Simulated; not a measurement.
All numbers below come from an electronic-structure code, DFT PBE, scalar-relativistic, plane waves, PAW. All cells share a 420 eV cutoff and Γ-centred k meshes spaced about 0.3 Å⁻¹ or finer (0.25 for metals, 2π included). No spin polarisation.

A search over trial structures of Y₄F₃ gave this relaxed cell.

```cif
data_structure
_symmetry_space_group_name_H-M 'P-42m'
_symmetry_Int_Tables_number 111
_cell_length_a 5.4092
_cell_length_b 5.4092
_cell_length_c 5.3328
_cell_angle_alpha 90.000
_cell_angle_beta 90.000
_cell_angle_gamma 90.000
_cell_volume 156.03
loop_
_atom_site_label
_atom_site_type_symbol
_atom_site_symmetry_multiplicity
_atom_site_Wyckoff_symbol
_atom_site_fract_x
_atom_site_fract_y
_atom_site_fract_z
_atom_site_occupancy
Y1 Y 4 n 0.25430 0.25430 0.25269 1
F1 F 1 a 0.00000 0.00000 0.00000 1
F2 F 1 c 0.00000 0.00000 0.50000 1
F3 F 1 d 0.50000 0.50000 0.00000 1
```

Task: Does it survive phonon and random-displacement tests?

Result: As far as tested, yes. The phonons at Γ show no imaginary mode. (Phonon run: 6×6×6 k mesh, Gaussian smearing of 0.10 eV.) After random moves of the atoms it relaxes back. Other q points weren't tested. The optical modes at Γ run from 80 to 326 cm⁻¹. Y has 3 F at 2.31–2.37 Å; around F on its first site lie 4 Y at 2.37 Å and 2 F at 2.67 Å; F on its second site is surrounded by 4 Y at 2.35 Å and 2 F at 2.67 Å; around F on its third site lie 4 Y at 2.31 Å.

An odd number of electrons in the primitive cell allows no gap without spin; a larger cell or a magnetic state could open one. The cell is a metal run without spin; a magnetic state may lie lower. Phonons of metals hang on the k mesh and the smearing.

Wall time of the runs, where recorded: PBE cell relaxation (7 atoms), 80 s on one thread; PBE phonon run, 3.7 min on 3 threads. They ran on Intel Xeon at 2.7 GHz. Launch command of the longer: `dft run input.yaml --threads 3 --pin off --max-ram 7680MiB --backend cpu --events-out ev --progress --plain --runs-dir out`. Each time covers all that its run computed. The hosts were shared with other jobs. The program was a development build.
